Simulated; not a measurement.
Computed properties of GaB3Sb4 (ordering on zincblende)

All numbers come from a PAW code. No magnetic order. The prototype was imposed, so other structures may be more stable.

Structure: GaB3Sb4 as one 8-atom ordering (P-43m) on the zincblende lattice, at its r2SCAN minimum. Space group P-43m (No. 215), cubic; conventional cell a = 5.480 Å, 20.57 Å³ an atom. B has 4 Sb at 2.33 Å; Sb has 3 B at 2.33 Å and 1 Ga at 2.51 Å; Ga has 4 Sb at 2.51 Å.

```
B Sb Ga
1.0
     5.48025    0.00000    0.00000
     0.00000    5.48025    0.00000
     0.00000    0.00000    5.48025
B Sb Ga
3 4 1
Direct
  0.50000 0.00000 0.00000
  0.00000 0.50000 0.00000
  0.00000 0.00000 0.50000
  0.76448 0.23552 0.23552
  0.23552 0.76448 0.23552
  0.23552 0.23552 0.76448
  0.76448 0.76448 0.76448
  0.50000 0.50000 0.50000
```

Relaxed lattice by functional, symmetry kept:
```json
{"functional": "PBE", "k mesh": "4×4×4", "a (Å)": "5.513", "volume (Å³/atom)": "20.94"}
{"functional": "r2SCAN", "k mesh": "4×4×4", "a (Å)": "5.480", "volume (Å³/atom)": "20.57"}
```

Gaps on the r2SCAN cell, each the least over its mesh and the special points:
```
  level  k mesh             gap (eV)    kind  edges  least direct gap (eV)
    PBE   6×6×6  none (overlap 0.07)       –      –                      –
PBE+SOC   6×6×6  none (overlap 0.07)       –      –                      –
 r2SCAN   6×6×6                    0       –      –                      –
  HSE06   4×4×4                 0.24  direct      Γ                   0.24
```
All runs use a smearing of 0.02 eV.
Wave cutoffs: 420 eV, 500 eV (r2SCAN).
Points off the special ones are mesh points or PBE's searched band edges, reused at the other levels.

With HSE06 the gap is 0.24 eV and direct, at Γ. With PBE+SOC the bands overlap by 0.07 eV (counted from 1, band 82 peaks at Γ and band 83 bottoms out at Γ–R (0.10 of the way from Γ)): no gap.

The levels disagree on the kind of gap: direct with HSE06; zero gap with r2SCAN; no gap with PBE, PBE+SOC.

Only the levels marked +SOC include spin-orbit coupling.

Gaps or overlaps of about a tenth of an eV are at the limit of these meshes: between the points read a gap can be smaller or closed.

The meshes of the hybrids are coarse, so their gaps aren't converged to the digits shown.

Timing: 6 timed runs behind this (inputs of 8 atoms) needed 8.3 s to 2.3 min of wall time each (median 15 s), on 4 threads of Intel Xeon Platinum 8259CL (Skylake/Cascade Lake). Of these: r2SCAN single point, 8.3 s; PBE band structure, 8.9 s; PBE relaxation, 9 s; r2SCAN relaxation, 21 s; HSE06 single point, 2.3 min. Launch command: `dft run input.yaml --threads 4 --pin off --max-ram 6451MiB --backend cpu --events-out ev --progress --plain --runs-dir out`. This isn't a like-for-like benchmark. The hosts were shared, and the program was a development build.
